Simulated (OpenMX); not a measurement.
# SiTe (Pm-3m) in OpenMX: further runs, part 2 of 2

OpenMX 3.8.5. Earlier steps stand in the parts before.

## 4. Band structure, PBE

This run uses another cell than the first one, of 27.82 Å³/atom, 1.083 times its volume.

The input, SiTe.dat:

```
System.CurrrentDirectory             ./
System.Name                          SiTe
DATA.PATH                            ./DFT_DATA13
level.of.stdout                      1
level.of.fileout                     0
Species.Number                       2
<Definition.of.Atomic.Species
  Si  Si7.0-s2p2d1           Si_PBE13
  Te  Te7.0-s3p2d2f1         Te_PBE13
Definition.of.Atomic.Species>

Atoms.Number                         2
Atoms.SpeciesAndCoordinates.Unit     FRAC
<Atoms.SpeciesAndCoordinates
    1  Si    0.0000000000    0.0000000000    0.0000000000   2.000  2.000
    2  Te    0.5000000000    0.5000000000    0.5000000000   8.000  8.000
Atoms.SpeciesAndCoordinates>

Atoms.UnitVectors.Unit               Ang
<Atoms.UnitVectors
     3.8175366098    0.0000000000    0.0000000000
     0.0000000000    3.8175366098    0.0000000000
     0.0000000000    0.0000000000    3.8175366098
Atoms.UnitVectors>

scf.XcType                           GGA-PBE
scf.SpinPolarization                 off
scf.ElectronicTemperature            580.226
scf.energycutoff                     500.0
scf.maxIter                          100
scf.EigenvalueSolver                 band
scf.Kgrid                            5 5 5
scf.Mixing.Type                      rmm-diisk
scf.Init.Mixing.Weight               0.05
scf.Min.Mixing.Weight                0.001
scf.Max.Mixing.Weight                0.3
scf.Mixing.History                   25
scf.Mixing.StartPulay                8
scf.criterion                        1.0e-8
scf.stress.tensor                    on
MD.Type                              nomd
Band.dispersion                      on
Band.Nkpath                          6
<Band.kpath
   11   0.000000  0.000000  0.000000    0.000000  0.500000  0.000000  G X
   11   0.000000  0.500000  0.000000    0.500000  0.500000  0.000000  X M
   15   0.500000  0.500000  0.000000    0.000000  0.000000  0.000000  M G
   18   0.000000  0.000000  0.000000    0.500000  0.500000  0.500000  G R
   15   0.500000  0.500000  0.500000    0.000000  0.500000  0.000000  R X
   11   0.500000  0.500000  0.000000    0.500000  0.500000  0.500000  M R
Band.kpath>
```

Potentials or basis: OpenMX 2013 PBE set, Si7.0-s2p2d1, Te7.0-s3p2d2f1, grid cutoff 500 Ry.

Started as:

```sh
> openmx SiTe.dat -nt 1 > SiTe.std
```

SiTe.out:

```text
Required cutoff energy (Ryd) for 3D-grids = 500.0000
      Used cutoff energy (Ryd) for 3D-grids = 474.1062, 474.1062, 474.1062
  Num. of grids of a-, b-, and c-axes = 50, 50, 50

  Num.Grid1.    50
  Num.Grid2.    50
  Num.Grid3.    50

  Cell_Volume =    375.444839305451 (Bohr^3)
  GridVol     =      0.003003558714 (Bohr^3)
  Cell vectors (bohr) of the grid cell (gtv)
    gtv_a =  0.144281962878,  0.000000000000,  0.000000000000
    gtv_b =  0.000000000000,  0.144281962878,  0.000000000000
    gtv_c =  0.000000000000,  0.000000000000,  0.144281962878
    |gtv_a| =  0.144281962878
    |gtv_b| =  0.144281962878
    |gtv_c| =  0.144281962878

***********************************************************

***********************************************************
                  SCF history at MD= 1
***********************************************************

   SCF=   1  NormRD=  1.000000000000  Uele= -18.046095846998
   SCF=   2  NormRD=  1.438717047210  Uele= -17.957860664423
   SCF=   3  NormRD=  1.389822821674  Uele= -17.940255727798
   SCF=   4  NormRD=  0.778617706092  Uele= -17.699679865592
   SCF=   5  NormRD=  0.445202126630  Uele= -17.662117585964
   SCF=   6  NormRD=  0.295848880601  Uele= -17.732434592235
   SCF=   7  NormRD=  0.200711080533  Uele= -17.800855631849
   SCF=   8  NormRD=  0.136471877870  Uele= -17.848755712135
   SCF=   9  NormRD=  0.007819868154  Uele= -17.943151336837
   SCF=  10  NormRD=  0.007458399438  Uele= -17.932682104105
   SCF=  11  NormRD=  0.000285272978  Uele= -17.936308965706
   SCF=  12  NormRD=  0.000068256147  Uele= -17.936399483468
   SCF=  13  NormRD=  0.000001410599  Uele= -17.936357702648
   SCF=  14  NormRD=  0.000000156646  Uele= -17.936356910371
   SCF=  15  NormRD=  0.000000038222  Uele= -17.936356832116
   SCF=  16  NormRD=  0.000000017797  Uele= -17.936356818894
   SCF=  17  NormRD=  0.000000000547  Uele= -17.936356807757
   SCF=  18  NormRD=  0.000000000015  Uele= -17.936356807397

[... 152 lines left out ...]
  px          1   -0.016185186 -0.016185186  -0.032370371   0.000000000
  py          1   -0.016185282 -0.016185282  -0.032370563   0.000000000
  pz          1   -0.016185265 -0.016185265  -0.032370530   0.000000000
   sum over m     -0.048555732 -0.048555732  -0.097111464   0.000000000
   sum over m+mul  0.680330738  0.680330738   1.360661476   0.000000000
  d3z^2-r^2   0    0.005087425  0.005087425   0.010174850   0.000000000
  dx^2-y^2    0    0.005087426  0.005087426   0.010174852   0.000000000
  dxy         0    0.013577962  0.013577962   0.027155924   0.000000000
  dxz         0    0.013577946  0.013577946   0.027155891   0.000000000
  dyz         0    0.013578007  0.013578007   0.027156014   0.000000000
   sum over m      0.050908765  0.050908765   0.101817530   0.000000000
   sum over m+mul  0.050908765  0.050908765   0.101817530   0.000000000

    2   Te          Up spin      Down spin     Sum           Diff
            multiple
  s           0    0.986177641  0.986177641   1.972355282   0.000000000
   sum over m      0.986177641  0.986177641   1.972355282   0.000000000
  s           1   -0.003899056 -0.003899056  -0.007798113   0.000000000
   sum over m     -0.003899056 -0.003899056  -0.007798113   0.000000000
  s           2   -0.005259491 -0.005259491  -0.010518983   0.000000000
   sum over m     -0.005259491 -0.005259491  -0.010518983   0.000000000
   sum over m+mul  0.977019094  0.977019094   1.954038187   0.000000000
  px          0    0.694121820  0.694121820   1.388243640   0.000000000
  py          0    0.694122253  0.694122253   1.388244507   0.000000000
  pz          0    0.694122209  0.694122209   1.388244417   0.000000000
   sum over m      2.082366282  2.082366282   4.164732565   0.000000000
  px          1    0.000964021  0.000964021   0.001928042   0.000000000
  py          1    0.000964043  0.000964043   0.001928086   0.000000000
  pz          1    0.000964041  0.000964041   0.001928082   0.000000000
   sum over m      0.002892105  0.002892105   0.005784210   0.000000000
   sum over m+mul  2.085258387  2.085258387   4.170516775   0.000000000
  d3z^2-r^2   0    0.999971746  0.999971746   1.999943492   0.000000000
  dx^2-y^2    0    0.999971747  0.999971747   1.999943495   0.000000000
  dxy         0    0.999948162  0.999948162   1.999896324   0.000000000
  dxz         0    0.999948162  0.999948162   1.999896324   0.000000000
  dyz         0    0.999948162  0.999948162   1.999896323   0.000000000
   sum over m      4.999787979  4.999787979   9.999575957   0.000000000
  d3z^2-r^2   1    0.043829818  0.043829818   0.087659636   0.000000000
  dx^2-y^2    1    0.043829869  0.043829869   0.087659738   0.000000000
  dxy         1    0.051376028  0.051376028   0.102752055   0.000000000
  dxz         1    0.051376026  0.051376026   0.102752053   0.000000000
  dyz         1    0.051376203  0.051376203   0.102752405   0.000000000
   sum over m      0.241787944  0.241787944   0.483575888   0.000000000
   sum over m+mul  5.241575922  5.241575922  10.483151845   0.000000000
  f5z^2-3r^2  0    0.008028080  0.008028080   0.016056160   0.000000000
  f5xz^2-xr^2 0    0.006407932  0.006407932   0.012815864   0.000000000
  f5yz^2-yr^2 0    0.006407935  0.006407935   0.012815869   0.000000000
  fzx^2-zy^2  0    0.005435852  0.005435852   0.010871704   0.000000000
  fxyz        0    0.018196569  0.018196569   0.036393137   0.000000000
  fx^3-3*xy^2 0    0.007055993  0.007055993   0.014111986   0.000000000
  f3yx^2-y^3  0    0.007056014  0.007056014   0.014112028   0.000000000
   sum over m      0.058588374  0.058588374   0.117176748   0.000000000
   sum over m+mul  0.058588374  0.058588374   0.117176748   0.000000000

***********************************************************
       xyz-coordinates (Ang) and forces (Hartree/Bohr)
***********************************************************

<coordinates.forces
  2
    1    Si     0.00000   0.00000   0.00000  -0.000000000013 -0.000000000000  0.000000000000
    2    Te     1.90877   1.90877   1.90877   0.000000000013 -0.000000000000 -0.000000000000
coordinates.forces>

***********************************************************
       Fractional coordinates of the final structure
***********************************************************

     1     Si     0.00000000000000   0.00000000000000   0.00000000000000
     2     Te     0.50000000000000   0.50000000000000   0.50000000000000
```

SiTe.std:

```text
*******************************************************
 Welcome to OpenMX   Ver. 3.8.5
 Copyright (C), 2002-2014, T. Ozaki
 OpenMX comes with ABSOLUTELY NO WARRANTY.
 This is free software, and you are welcome to
 redistribute it under the constitution of the GNU-GPL.
*******************************************************
[... 224 lines left out ...]
  Uzs   =       0.000000000000
  Uzo   =       0.000000000000
  Uef   =       0.000000000000
  UvdW  =       0.000000000000
  Utot  =    -102.921662869907

*******************************************************
             MD or geometry opt. at MD = 1
*******************************************************

outputting data on grids to files...

The calculation was normally finished.
```

Hardware: 1 thread of AMD EPYC 7R43 (Zen 3), shared host.

What came out:

```yaml
Free_energy: -2800.6498 eV
Pressure: -6.4 GPa
Band_gap_along_the_path: none (metal or under the smearing width)
Mulliken_charges: Si +0.72; Te -0.72 e
```

Levels at the corners of the path, in eV from the Fermi level:
```
point  band 6  band 7  band 8  band 9  band 10  band 11  band 12  band 13  band 14  band 15
    Γ  -12.33   -5.47   -1.68   -1.68    -1.68     3.59     3.59     4.37     4.37     4.37
    X  -11.14   -8.20   -0.41   -0.11    -0.11     0.07     1.42     1.42     5.67     6.23
    M  -10.35   -6.60   -4.75   -4.75     0.67     2.16     3.39     3.39     6.21     6.77
    Γ  -12.33   -5.47   -1.68   -1.68    -1.68     3.59     3.59     4.37     4.37     4.37
    R   -9.69   -5.70   -2.93   -2.93    -2.93    -1.48    -1.48    -1.48    13.89    13.89
  X|M  -11.14   -8.20   -0.41   -0.11    -0.11     0.07     1.42     1.42     5.67     6.23
    R   -9.69   -5.70   -2.93   -2.93    -2.93    -1.48    -1.48    -1.48    13.89    13.89
```

Caveat: the basis has few d functions beyond the semicore shells, which can make volumes several per cent too large; Mulliken charges move with the basis; spin-orbit coupling is left out, which moves the levels of the heavy elements; the basis of atomic orbitals isn't converged, which shifts pressures, moduli and gaps.

## 5. Band structure, PBE

This run uses another cell than the first one, of 28.89 Å³/atom, 1.125 times its volume.

SiTe.dat, as its differences from that of step 4:

```diff
@@ -20,5 +20,5 @@
 <Atoms.UnitVectors
-     3.8175366098    0.0000000000    0.0000000000
-     0.0000000000    3.8175366098    0.0000000000
-     0.0000000000    0.0000000000    3.8175366098
+     3.8658649885    0.0000000000    0.0000000000
+     0.0000000000    3.8658649885    0.0000000000
+     0.0000000000    0.0000000000    3.8658649885
 Atoms.UnitVectors>
```

Started as:

```sh
> openmx SiTe.dat -nt 1 > SiTe.std
```

Hardware: 1 thread of AMD EPYC 7R43 (Zen 3), shared host.

Results (log left out):

- Free energy: -2800.5639 eV
- Pressure: -7.3 GPa
- Band gap along the path: none (metal or under the smearing width)
- Mulliken charges: Si +0.67; Te -0.67 e

Levels at the corners of the path, in eV from the Fermi level:
```tsv
point	band 8	band 9	band 10	band 11	band 12	band 13
Γ	-1.57	-1.57	-1.57	3.76	3.76	4.18
X	-0.47	-0.07	-0.07	0.04	1.43	1.43
M	-4.51	-4.51	0.64	2.11	3.29	3.29
Γ	-1.57	-1.57	-1.57	3.76	3.76	4.18
R	-2.75	-2.75	-2.75	-1.34	-1.34	-1.34
X|M	-0.47	-0.07	-0.07	0.04	1.43	1.43
R	-2.75	-2.75	-2.75	-1.34	-1.34	-1.34
```

Caveat: the basis has few d functions beyond the semicore shells, which can make volumes several per cent too large; Mulliken charges move with the basis; spin-orbit coupling is left out, which moves the levels of the heavy elements; the basis of atomic orbitals isn't converged, which shifts pressures, moduli and gaps.

## 6. Overview

| cell | pressure (GPa) |
| --- | --- |
| Pm-3m, 25.68 Å³/atom | -3.6 |
| Pm-3m, 26.75 Å³/atom | -5.2 |
| Pm-3m, 27.82 Å³/atom | -6.4 |
| Pm-3m, 28.89 Å³/atom | -7.3 |

Alike in all rows: task band structure; level PBE; potentials or basis OpenMX 2013 PBE set, Si7.0-s2p2d1, Te7.0-s3p2d2f1, grid cutoff 500 Ry; no spin polarisation; k mesh 5 × 5 × 5; smearing fermi-dirac 0.05 eV.

Caveats: the basis has few d functions beyond the semicore shells, which can make volumes several per cent too large; spin-orbit coupling is left out, which moves the levels of the heavy elements; the basis of atomic orbitals isn't converged, which shifts pressures, moduli and gaps.

Absolute energies hang on the potentials; compare differences alone.
